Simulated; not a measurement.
## Structure optimisation: zinc, simple cubic

The calculation used DFT, LDA (PW92), plane waves (420 eV) with PAW, scalar-relativistic. (PAW data from PBE, frozen cores regenerated.)

k-point mesh 12×12×12, Fermi-Dirac smearing 0.1 eV, no spin polarisation. Cell and atoms relax.

Starting structure:

```xyz
1
Lattice="2.5421 0.0000 0.0000 0.0000 2.5421 0.0000 0.0000 0.0000 2.5421" Properties=species:S:1:pos:R:3 pbc="T T T"
Zn    0.0000    0.0000    0.0000
```

Task: What cell does the relaxation end in?

Result: Pm-3m with a = 2.523 Å; 16.05 Å³ per atom against 16.43 at the start (-2.3 %).

Task: How much energy does the relaxation gain?

Result: 1.8 meV per atom.

Path of the relaxation (the plane waves are chosen anew near the end, which can shift the energy a little):

```tsv
step	E − E(final) (meV/atom)	V (Å³/atom)	P (GPa)	max force (eV/Å)
0	1.78	16.427	-1.52	0.000
1	0.30	16.225	-0.71	0.000
2	-0.12	16.052	0.04	0.000
3	0.00	16.052	0.04	0.000
```

The run behind this took 2.6 s on 2 threads of Intel Xeon Platinum 8375C (Ice Lake). The host was shared with other jobs. The program was a development build.
